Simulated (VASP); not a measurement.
# Gap of LiH, level by level, part 2 of 6

Aim: the band gap of LiH at many levels of theory on one cell, with the cost of each. LASPH is on for some levels and off for others; the table marks which. The start is a cell from a database of measured crystal structures.

VASP 6.6.1, plane waves and PAW; the level of theory is named at each step.

So far, least gap on mesh and path (eV): step 2 (bands, level LDA) 2.65; step 3 (bands, level PBE) 3.01.

The database entry behind the starting cell differs from later determinations by our own check (the deuteride, about 0.2 % short), so it need not match the best structure at ambient conditions.

### Step 4. Bands with r2SCAN

This step: r2SCAN; plane waves and PAW (Li_sv, H) (VASP 6.6.1).

r2SCAN adds the kinetic-energy density, costs more than a GGA and is run with LASPH.

The input, INCAR:

```
SYSTEM = LiH
PREC = Accurate
ENCUT = 650
EDIFF = 1E-06
NELM = 100
ISMEAR = 0
SIGMA = 0.02
LREAL = .FALSE.
ALGO = Normal
METAGGA = R2SCAN
LASPH = .TRUE.
NBANDS = 14
LORBIT = 11
LWAVE = .FALSE.
LCHARG = .FALSE.
KPAR = 4
```

The input, POSCAR:

```
LiH
1.0
    0.0000000000      2.0367500000      2.0367500000
    2.0367500000      0.0000000000      2.0367500000
    2.0367500000      2.0367500000      0.0000000000
Li H
1 1
Direct
    0.0000000000      0.0000000000      0.0000000000
    0.5000000000      0.5000000000      0.5000000000
```

The input, KPOINTS:

```
Automatic mesh
0
Gamma
6 6 6
0 0 0
```

The input, KPOINTS_OPT:

```
Line mode
16
Line-mode
Reciprocal
  0.00000000   0.00000000   0.00000000 GAMMA
  0.50000000   0.00000000   0.50000000 X

  0.50000000   0.00000000   0.50000000 X
  0.50000000   0.25000000   0.75000000 W

  0.50000000   0.25000000   0.75000000 W
  0.37500000   0.37500000   0.75000000 K

  0.37500000   0.37500000   0.75000000 K
  0.00000000   0.00000000   0.00000000 GAMMA

  0.00000000   0.00000000   0.00000000 GAMMA
  0.50000000   0.50000000   0.50000000 L

  0.50000000   0.50000000   0.50000000 L
  0.62500000   0.25000000   0.62500000 U

  0.62500000   0.25000000   0.62500000 U
  0.50000000   0.25000000   0.75000000 W

  0.50000000   0.25000000   0.75000000 W
  0.50000000   0.50000000   0.50000000 L

  0.50000000   0.50000000   0.50000000 L
  0.37500000   0.37500000   0.75000000 K

  0.62500000   0.25000000   0.62500000 U
  0.50000000   0.00000000   0.50000000 X
```

The projector-augmented-wave data sets are Li_sv and H (PBE family, release 64).

Launch:

```console
$ mpirun -np 4 vasp_std
```

Numbers of over 12 decimals in the logs are rounded to 6 here.

Output:

```text
[banner, memory and clock lines left out]
running    4 mpi-ranks, on    1 nodes
[...]
[... a notice as in an earlier step ...]

 LDA part: xc-table for (None), standard interpolation
 POSCAR, INCAR and KPOINTS ok, starting setup
[...]
entering main loop
       N       E                     dE             d eps       ncg     rms          rms(c)
DAV:   1     0.610036875824E+00    0.61004E+00   -0.15847E+03   448   0.326E+02
DAV:   2    -0.724038989933E+01   -0.78504E+01   -0.77743E+01   626   0.612E+01
DAV:   3    -0.739548665016E+01   -0.15510E+00   -0.15498E+00   550   0.691E+00
DAV:   4    -0.739609156576E+01   -0.60492E-03   -0.60491E-03   528   0.460E-01
[...]
DAV:  10    -0.681510800895E+01   -0.15131E-04   -0.53330E-05   532   0.436E-02    0.326E-03
DAV:  11    -0.681511015931E+01   -0.21504E-05   -0.23344E-06   550   0.985E-03    0.494E-04
DAV:  12    -0.681511049690E+01   -0.33759E-06   -0.65195E-08   350   0.159E-03
   1 F= -.68151105E+01 E0= -.68151105E+01  d E =-.907704E-69
 Start KPOINTS_OPT (optional k-point list driver)
k-point batch [1-16\160]
       N       E                     dE             ncg
DAV:   1    -0.143915070442E+04   -0.33107E+04      448
DAV:   2    -0.158940582808E+04   -0.15026E+03      594
DAV:   3    -0.159307025321E+04   -0.36644E+01      552
DAV:   4    -0.159311099012E+04   -0.40737E-01      528
DAV:   5    -0.159311153479E+04   -0.54467E-03      578
DAV:   6    -0.159311154400E+04   -0.92120E-05      548
DAV:   7    -0.159311154418E+04   -0.17722E-06      512
[...]
k-point batch [145-160\160]
       N       E                     dE             ncg
DAV:   1    -0.135368224429E+04   -0.48639E+04      448
DAV:   2    -0.149079555096E+04   -0.13711E+03      634
DAV:   3    -0.149365051897E+04   -0.28550E+01      616
DAV:   4    -0.149366634548E+04   -0.15827E-01      550
DAV:   5    -0.149366644278E+04   -0.97305E-04      640
DAV:   6    -0.149366644338E+04   -0.59309E-06      582
```

The job ended after 73 s (4 MPI ranks of AMD EPYC 7571, shared host; peak memory 0.44 GiB).

Parts of OUTCAR (step 4):

```text
  Total       -0.2013901     -0.2013901     -0.2013901     -0.0000000     -0.0000000     -0.0000000
  in kB      -19.0943788    -19.0943788    -19.0943788     -0.0000000     -0.0000000     -0.0000000
  external PRESSURE =     -19.0943788 kB  Pullay stress =       0.0000000 kB

 POSITION                                       TOTAL-FORCE (eV/Angst)
 -----------------------------------------------------------------------------------
      0.00000      0.00000      0.00000        -0.000000     -0.000000     -0.000000
      2.03675      2.03675      2.03675         0.000000      0.000000      0.000000
 -----------------------------------------------------------------------------------
    total drift:                                0.000000     -0.000000     -0.000000

  FREE ENERGIE OF THE ION-ELECTRON SYSTEM (eV)
  ---------------------------------------------------
  free  energy   TOTEN  =        -6.8151104969 eV

  energy  without entropy=       -6.8151104969  energy(sigma->0) =       -6.81511050

[... 2 parts as in an earlier step ...]

[... 1 further part left out ...]
[key lines of the parts left out:]
E-fermi :  -0.1591
```

The PAW data sets were made with PBE, which is usual practice but a small mismatch for other functionals.

Electronic bands along the path, in eV, zero at the valence-band top; v1 is the highest filled band, c1 the lowest empty one:

```tsv
point	v1	c1	c2
Γ	-5.27	16.97	18.86
0.47 of the way	-3.94	11.59	14.06
X	0.00	3.60	11.48
0.53 of the way	-0.12	4.26	8.50
W	-0.22	5.91	5.91
0.53 of the way	-0.38	5.01	7.44
K	-0.48	4.76	8.21
0.53 of the way	-3.86	11.06	11.33
Γ	-5.27	16.97	18.86
0.53 of the way	-4.07	9.81	15.76
L	-2.50	5.54	14.50
0.47 of the way	-1.91	5.65	10.66
U	-0.48	4.76	8.21
0.47 of the way	-0.38	5.01	7.44
W	-0.22	5.91	5.91
0.47 of the way	-1.50	5.74	9.07
L	-2.50	5.54	14.50
0.53 of the way	-1.74	5.66	10.00
K	-0.48	4.76	8.21
jump to U	-0.48	4.76	8.21
0.53 of the way	-0.07	3.86	9.95
X	0.00	3.60	11.48
```

Of the projections kept (Li, H), the largest for each band there; the rest of the weight can lie on other orbitals:

```tsv
point	v1	c1	c2
Γ	H 0.76	H 0.82	Li 0.80
X	H 0.96	Li 0.69	Li 0.73
W	H 0.98	Li 0.70	Li 0.70
K	H 0.98	Li 0.70	Li 0.62
Γ	H 0.76	H 0.82	Li 0.80
L	H 0.95	Li 0.83	H 0.84
```

The electronic bands as a text plot (rows in eV, shown from -5.3 to 5.9 only):

```
    5.7 |             +   +              +++++    +++++++++++
    5.2 |            + + +                    +  +
    4.7 |       +   +   +                      ++            +
    4.3 |                                                     +
    3.8 |        +++                                           ++
    3.3 |
    2.9 |
    2.4 |
    2.0 |
    1.5 |
    1.0 |
    0.6 |
    0.1 |        ***                                           **
   -0.4 |           *****                      *****         **
   -0.8 |       *        *                    *     *
   -1.3 |                 *                  *              *
   -1.8 |      *                            *        *     *
   -2.2 |                  *               *          ** **
   -2.7 |                   *           ***             *
   -3.2 |     *
   -3.6 |    *               *         *
   -4.1 |   *                 *       *
   -4.6 |                      *     *
   -5.0 |***                    *****
         Γ       X    W  K        Γ      L     U  W     L   K|U X
```

The gap is 3.60 eV, direct at X. Against LDA that is +0.96 eV; this run took 3.8 times the core time.

### Step 5. Bands with TB-mBJ

This step: TB-mBJ; plane waves and PAW (Li_sv, H) (VASP 6.6.1).

TB-mBJ is a local potential fitted to gaps: it costs far less than a hybrid but gives no energy.

INCAR, as its differences from that of step 4:

```diff
@@ -4,3 +4,3 @@
 EDIFF = 1E-06
-NELM = 100
+NELM = 150
 ISMEAR = 0
@@ -9,3 +9,3 @@
 ALGO = Normal
-METAGGA = R2SCAN
+METAGGA = MBJ
 LASPH = .TRUE.
```

POSCAR is that of step 4.

KPOINTS is that of step 4.

KPOINTS_OPT is that of step 4.

Launch:

```console
$ mpirun -np 4 vasp_std
```

Output:

```text
[... set-up lines as in an earlier step ...]
 entering main loop
       N       E                     dE             d eps       ncg     rms          rms(c)
DAV:   1     0.467753311537E+01    0.46775E+01   -0.15094E+03   448   0.314E+02
DAV:   2    -0.237363085408E+01   -0.70512E+01   -0.69843E+01   626   0.572E+01
DAV:   3    -0.250319892637E+01   -0.12957E+00   -0.12944E+00   562   0.595E+00
DAV:   4    -0.250372248334E+01   -0.52356E-03   -0.52355E-03   522   0.399E-01
[...]
DAV:  49    -0.209044664397E+01    0.24718E-04   -0.15627E-08   224   0.421E-04    0.100E-04
DAV:  50    -0.209041845189E+01    0.28192E-04   -0.15870E-09   224   0.194E-04    0.385E-05
DAV:  51    -0.209041756331E+01    0.88858E-06   -0.78058E-11   224   0.642E-05
   1 F= -.20904176E+01 E0= -.20904176E+01  d E =-.343542E-26
 Start KPOINTS_OPT (optional k-point list driver)
k-point batch [1-16\160]
       N       E                     dE             ncg
DAV:   1    -0.146980113399E+04   -0.33414E+04      448
DAV:   2    -0.162139322049E+04   -0.15159E+03      608
DAV:   3    -0.162481026674E+04   -0.34170E+01      552
DAV:   4    -0.162483365303E+04   -0.23386E-01      514
DAV:   5    -0.162483384710E+04   -0.19406E-03      574
DAV:   6    -0.162483384877E+04   -0.16783E-05      504
DAV:   7    -0.162483384879E+04   -0.19383E-07      474
[...]
k-point batch [145-160\160]
       N       E                     dE             ncg
DAV:   1    -0.139666754669E+04   -0.49068E+04      448
DAV:   2    -0.153938659488E+04   -0.14272E+03      680
DAV:   3    -0.154204470019E+04   -0.26581E+01      598
DAV:   4    -0.154205518111E+04   -0.10481E-01      556
DAV:   5    -0.154205525303E+04   -0.71921E-04      614
DAV:   6    -0.154205525368E+04   -0.65483E-06      574
```

Elapsed: 51 s, on 4 MPI ranks; peak memory 0.45 GiB; 2.9 min of CPU time.

Parts of OUTCAR (step 5):

```text
  Total       -0.8599857     -0.8599857     -0.8599857      0.0000000      0.0000000      0.0000000
  in kB      -81.5377382    -81.5377382    -81.5377382      0.0000000      0.0000000      0.0000000
  external PRESSURE =     -81.5377382 kB  Pullay stress =       0.0000000 kB

 POSITION                                       TOTAL-FORCE (eV/Angst)
 -----------------------------------------------------------------------------------
      0.00000      0.00000      0.00000         0.000000      0.000000      0.000000
      2.03675      2.03675      2.03675        -0.000000     -0.000000     -0.000000
 -----------------------------------------------------------------------------------
    total drift:                                0.000000     -0.000000     -0.000000

  FREE ENERGIE OF THE ION-ELECTRON SYSTEM (eV)
  ---------------------------------------------------
  free  energy   TOTEN  =        -2.0904175633 eV

  energy  without entropy=       -2.0904175633  energy(sigma->0) =       -2.09041756

[... 2 parts as in an earlier step ...]

[... 1 further part left out ...]
[key lines of the parts left out:]
E-fermi :  -0.8550
```

This functional is a potential without an energy, so its energies, forces and stress mean nothing and are not read.

Electronic bands along the path, in eV, zero at the valence-band top; v1 is the highest filled band, c1 the lowest empty one:

```tsv
point	v1	c1	c2
Γ	-4.49	16.43	19.46
0.47 of the way	-3.24	11.72	14.98
X	0.00	5.04	12.53
0.53 of the way	-0.08	5.67	9.73
W	-0.14	7.24	7.26
0.53 of the way	-0.25	6.39	8.59
K	-0.32	6.15	9.18
0.53 of the way	-3.16	11.28	12.45
Γ	-4.49	16.43	19.46
0.53 of the way	-3.35	10.44	16.06
L	-1.93	6.52	14.82
0.47 of the way	-1.43	6.73	11.37
U	-0.32	6.15	9.18
0.47 of the way	-0.25	6.39	8.59
W	-0.14	7.24	7.26
0.47 of the way	-1.09	6.88	9.97
L	-1.93	6.52	14.82
0.53 of the way	-1.29	6.77	10.76
K	-0.32	6.15	9.18
jump to U	-0.32	6.15	9.18
0.53 of the way	-0.04	5.28	11.03
X	0.00	5.04	12.53
```

Of the projections kept (Li, H), the largest for each band there; the rest of the weight can lie on other orbitals:

```tsv
point	v1	c1	c2
Γ	H 0.79	H 0.77	Li 0.92
X	H 0.97	Li 0.87	Li 0.89
W	H 0.96	Li 0.88	Li 0.88
K	H 0.95	Li 0.87	Li 0.78
Γ	H 0.79	H 0.77	Li 0.92
L	H 0.89	Li 0.83	H 0.52
```

The electronic bands as a text plot (rows in eV, shown from -4.5 to 7.3 only):

```
    7.0 |             +   +                  +    ++++     +
    6.5 |            + + +               ++++ + ++    +++++ ++
    6.0 |           +   +                      +
    5.5 |       +  +                                          +
    5.1 |        ++                                            ++
    4.6 |
    4.1 |
    3.6 |
    3.1 |
    2.6 |
    2.1 |
    1.6 |
    1.1 |
    0.6 |
    0.2 |        ***                                           **
   -0.3 |       *   ******                    ******         **
   -0.8 |                 *                  *      *       *
   -1.3 |      *           *                *        *     *
   -1.8 |                   *            ***          *****
   -2.3 |     *                         *
   -2.8 |    *               *         *
   -3.3 |                     *       *
   -3.8 |   *                  *     *
   -4.2 |***                    *****
         Γ       X    W  K        Γ      L     U  W     L   K|U X
```

The gap is 5.04 eV, direct at X. Against LDA that is +2.40 eV; this run took 2.6 times the core time.

### Step 6. Bands with SCAN

This step: SCAN; plane waves and PAW (Li_sv, H) (VASP 6.6.1).

SCAN adds the kinetic-energy density; it is numerically more delicate than r2SCAN.

INCAR, as its differences from that of step 5:

```diff
@@ -4,3 +4,3 @@
 EDIFF = 1E-06
-NELM = 150
+NELM = 100
 ISMEAR = 0
@@ -9,3 +9,3 @@
 ALGO = Normal
-METAGGA = MBJ
+METAGGA = SCAN
 LASPH = .TRUE.
```

POSCAR is that of step 5.

KPOINTS is that of step 5.

KPOINTS_OPT is that of step 5.

Launch:

```console
$ mpirun -np 4 vasp_std
```

Output:

```text
[... set-up lines as in an earlier step ...]
 entering main loop
       N       E                     dE             d eps       ncg     rms          rms(c)
DAV:   1     0.534990084464E+00    0.53499E+00   -0.15803E+03   448   0.325E+02
DAV:   2    -0.725785415026E+01   -0.77928E+01   -0.77154E+01   618   0.609E+01
DAV:   3    -0.741527238364E+01   -0.15742E+00   -0.15730E+00   550   0.702E+00
DAV:   4    -0.741584254483E+01   -0.57016E-03   -0.57015E-03   534   0.456E-01
[...]
DAV:  10    -0.684597290615E+01   -0.43283E-04   -0.51761E-05   544   0.422E-02    0.292E-03
DAV:  11    -0.684598417048E+01   -0.11264E-04   -0.19640E-06   526   0.969E-03    0.975E-04
DAV:  12    -0.684598485358E+01   -0.68309E-06   -0.11383E-07   408   0.152E-03
   1 F= -.68459849E+01 E0= -.68459849E+01  d E =-.444223E-46
 Start KPOINTS_OPT (optional k-point list driver)
k-point batch [1-16\160]
       N       E                     dE             ncg
DAV:   1    -0.144080531762E+04   -0.33124E+04      448
DAV:   2    -0.159062560862E+04   -0.14982E+03      594
DAV:   3    -0.159422994713E+04   -0.36043E+01      552
DAV:   4    -0.159426897402E+04   -0.39027E-01      522
DAV:   5    -0.159426948646E+04   -0.51244E-03      580
DAV:   6    -0.159426949331E+04   -0.68456E-05      544
DAV:   7    -0.159426949343E+04   -0.11847E-06      504
[...]
k-point batch [145-160\160]
       N       E                     dE             ncg
DAV:   1    -0.135536337382E+04   -0.48655E+04      448
DAV:   2    -0.149202824104E+04   -0.13666E+03      634
DAV:   3    -0.149488562302E+04   -0.28574E+01      616
DAV:   4    -0.149490060974E+04   -0.14987E-01      568
DAV:   5    -0.149490070112E+04   -0.91375E-04      640
DAV:   6    -0.149490070168E+04   -0.56273E-06      570
```

Run time: 72 s. Hardware: 4 MPI ranks; peak memory 0.44 GiB; 4.2 min of CPU time.

Parts of OUTCAR (step 6):

```text
  Total       -0.2446855     -0.2446855     -0.2446855      0.0000000      0.0000000      0.0000000
  in kB      -23.1993402    -23.1993402    -23.1993402      0.0000000      0.0000000      0.0000000
  external PRESSURE =     -23.1993402 kB  Pullay stress =       0.0000000 kB

  FREE ENERGIE OF THE ION-ELECTRON SYSTEM (eV)
  ---------------------------------------------------
  free  energy   TOTEN  =        -6.8459848536 eV

  energy  without entropy=       -6.8459848536  energy(sigma->0) =       -6.84598485

[... 3 parts as in an earlier step ...]

[... 1 further part left out ...]
[key lines of the parts left out:]
E-fermi :  -0.2203
```

At this level the cell is under a tension of 2.3 GPa, so at these settings it is away from equilibrium.

Electronic bands along the path, in eV, zero at the valence-band top; v1 is the highest filled band, c1 the lowest empty one:

```tsv
point	v1	c1	c2
Γ	-5.26	16.93	18.81
0.47 of the way	-3.93	11.56	14.01
X	0.00	3.58	11.44
0.53 of the way	-0.12	4.24	8.47
W	-0.22	5.88	5.88
0.53 of the way	-0.38	4.99	7.42
K	-0.48	4.74	8.18
0.53 of the way	-3.85	11.03	11.30
Γ	-5.26	16.93	18.81
0.53 of the way	-4.07	9.79	15.72
L	-2.50	5.52	14.46
0.47 of the way	-1.91	5.63	10.63
U	-0.48	4.74	8.18
0.47 of the way	-0.38	4.99	7.42
W	-0.22	5.88	5.88
0.47 of the way	-1.50	5.71	9.04
L	-2.50	5.52	14.46
0.53 of the way	-1.74	5.64	9.97
K	-0.48	4.74	8.18
jump to U	-0.48	4.74	8.18
0.53 of the way	-0.07	3.83	9.91
X	0.00	3.58	11.44
```

Of the projections kept (Li, H), the largest for each band there; the rest of the weight can lie on other orbitals:

```tsv
point	v1	c1	c2
Γ	H 0.76	H 0.82	Li 0.80
X	H 0.96	Li 0.70	Li 0.74
W	H 0.98	Li 0.71	Li 0.71
K	H 0.97	Li 0.70	Li 0.63
Γ	H 0.76	H 0.82	Li 0.80
L	H 0.95	Li 0.83	H 0.83
```

The electronic bands as a text plot (rows in eV, shown from -5.3 to 5.9 only):

```
    5.7 |             +   +              +++++    +++++++++++
    5.2 |            + + +                    +  +
    4.7 |       +   +   +                      ++            +
    4.3 |                                                     +
    3.8 |        +++                                           ++
    3.3 |
    2.9 |
    2.4 |
    1.9 |
    1.5 |
    1.0 |
    0.5 |
    0.1 |        ***                                           **
   -0.4 |           *****                      *****         **
   -0.9 |       *        *                    *     *
   -1.3 |                 *                  *              *
   -1.8 |      *                            *        *     *
   -2.2 |                  *               *          ** **
   -2.7 |                   *           ***             *
   -3.2 |     *
   -3.6 |    *               *         *
   -4.1 |   *                 *       *
   -4.6 |                      *     *
   -5.0 |***                    *****
         Γ       X    W  K        Γ      L     U  W     L   K|U X
```

The gap is 3.58 eV, direct at X. Against LDA that is +0.94 eV; this run took 3.7 times the core time.

[end of part 2 of 6]

[Lines on the potential files, build, host, timing and source positions are cut from VASP's logs without a mark.]

[Logs are printed without paths, hosts, clocks, repeated set-up lines and the standing remarks that a program may print on its own settings, such as how far it seeks lower states.]

[Hosts, paths, dates, database ids (printed as entryN), source tags and the programs' standing remarks are cut or masked in the printed files.]

[A measured line is paired with the nearest computed mode of its activity, which favours agreement.]

[In band tables of VASP the shares of atoms and orbitals are scaled to a sum of 1 inside the atoms' spheres.]
